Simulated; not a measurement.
input.yaml

```yaml
crystal:
  lattice:
    - [2.508094645, 0.0, 0.0]
    - [-1.2540473225, 2.1720736777, 0.0]
    - [0.0, 0.0, 4.5276618927]
  atoms:
    - { symbol: Cr, position: [0.3333333333, 0.6666666667, 0.25] }
    - { symbol: Cr, position: [0.6666666667, 0.3333333333, 0.75] }
hamiltonian:
  xc: blyp
  pseudopotentials:
    kind: paw
    paw:
      Cr: "pseudopotentials/Cr.paw"
basis:
  ecutwfc: 420
  fft_grid_basis: typed
kpoints:
  mp_grid: { grid: [16, 16, 8], shift: [0, 0, 0] }
magnetization:
  spin_polarized: false
scf:
  occupations: { method: fermi_dirac, width: 0.1 }
  lower_state_search: "off"
output:
  stress: true
```

Terminal output

```
Engine: dft, aarch64-unknown-linux-gnu
Pseudopotentials: kind: paw
Pseudopotential: Cr, paw, valence charge 14, recommended cutoff 420 eV (normal) 
Functional definition: BLYP
  parameter beta = 0.0042
  parameter a = 0.04918
  parameter b = 0.132
  parameter c = 0.2533
  parameter d = 0.349
  exchange = b88_x(beta = beta)
  correlation = lyp_c(a = a, b = b, c = c, d = d)
Crystal: 2 atoms, lattice volume = 24.666 Å³
Basis set: ecut = 420 eV, 489 PW (Γ), exchange–correlation on 36×36×64 points (8 copies of the dense FFT grid, shifted against one another)
Bands: 18, of which v1, the nominal top of the filled ones, is band 14 counted from 1 (13 counted from 0)
Symmetry: 24 space group operations
Space group: P63/mmc (ITA 194), of the structure as read, at distance tolerance 2.9e-5 Å
k-points: 150 of 2048
Non-local potential: Cr, projectors of the file, l = 0: 3, l = 1: 2, l = 2: 3, l = 3: 1
PAW form: soft (Blöchl's): semilocal exchange-correlation on the pseudo side does not see the compensation charge
PAW frozen core: Cr, regenerated for the run's functional, and the local potential with it (the file was generated under x = pbe(κ = 0.804, μ = 0.2195149727645171), c = pbe(β = 0.06672455060314922))
PAW one-centre angular grid: Cr, 590 points (default); XC on 64 Gauss nodes
Initial density: superposition of atomic densities (neutral atoms: chi_scale 0, normalization atom), corrected by the library's trained network
Initial wavefunctions: pseudopotential atomic-orbital guess
Functional: x = b88, c = lyp
SCF iter   1: F=—  HF=-6768.513779 eV  |F-HF|=—  |Δ(HF+E_count)|=         —  Δρ=3.27e-2  dr2=2.25e-1  ethr=1.77e-3  ⟨swp⟩=4.1  Hψ=21444  notcnv=0
automatic band count: the SCF goes on with 22 bands, as 18 were too few: the levels above may hold too much charge
SCF iter   2: F=—  HF=-6768.473286 eV  |F-HF|=—  |Δ(HF+E_count)|=   4.05e-2  Δρ=1.62e-2  dr2=6.08e-2  ethr=8.03e-4  ⟨swp⟩=2.0  Hψ=5441  notcnv=0
SCF iter   3: F=—  HF=-6768.459669 eV  |F-HF|=—  |Δ(HF+E_count)|=   1.36e-2  Δρ=1.90e-3  dr2=8.10e-4  ethr=2.17e-4  ⟨swp⟩=2.0  Hψ=4925  notcnv=0
SCF iter   4: F=—  HF=-6768.459554 eV  |F-HF|=—  |Δ(HF+E_count)|=   1.15e-4  Δρ=2.74e-4  dr2=9.32e-6  ethr=2.89e-6  ⟨swp⟩=2.1  Hψ=4242  notcnv=0
SCF iter   5: F=—  HF=-6768.459568 eV  |F-HF|=—  |Δ(HF+E_count)|=   1.39e-5  Δρ=1.19e-4  dr2=1.76e-6  ethr=3.33e-8  ⟨swp⟩=2.3  Hψ=4766  notcnv=0
SCF iter   6: F=-6768.459567 eV  HF=-6768.459567 eV  |F-HF|=8.59e-9  |Δ(HF+E_count)|=   2.73e-7  Δρ=6.49e-6  dr2=6.77e-9  ethr=3.57e-10  ⟨swp⟩=2.4  Hψ=10837  notcnv=0
SCF 1 converged in 6 iterations: F = -6768.459567 eV  dr2 = 6.77e-9
SCF converged after 6 iterations
Free energy (F): -6768.459567 eV
Harris-Foulkes:  -6768.459567 eV  (|F-HF|=8.59e-9)
Internal energy: -6768.350706 eV  (E = F + TS)
E sigma→0 (E₀):  -6768.405137 eV
Entropy (-TS):   -0.108861 eV (-54.431 meV/atom)
Fermi energy:    18.328863 eV
--- Per-component energies (eV) ---
  E_band       = -308.488318
  E_kinetic    = 686.757859
  E_local      = -2489.112681  (includes V_loc(G=0)·N_el)
  E_nonlocal   = 158.650341
  E_hartree    = 1082.544129
  E_xc         = -275.525143
  E_vxc        = -350.571282  (∫ρ·V_xc dr)
  E_paw        = -2409.002618  (= ΣΔE_a)
  E_vpaw       = -479.297127  (= ΣTr[D̂ρ^β])
  E_aug_tail   = 0.000765  (compensation charges beyond the density's cutoff)
  E_ewald      = -3522.692938
  E_core_change = 0.029581  (= ΣΔE_core)
  E_smearing   = -0.108861  (= −TS)
  E_closure    = -0.000000  (closes the sum)
  Σ components = -6768.459567   (vs F -6768.459567, Δ=0.00e0)
--- Stress (GPa, compression-positive) ---
        0.015335       0.000000       0.000000
        0.000000       0.015335      -0.000000
        0.000000      -0.000000       0.052110
  P = ⅓ Tr σ = 0.0276 GPa (0.276 kbar)
```

Timing: the BLYP equation of state behind this (2 atoms in its input) took 2.2 s on 2 threads of Arm Neoverse V1. The host was shared, and the program was a development build.
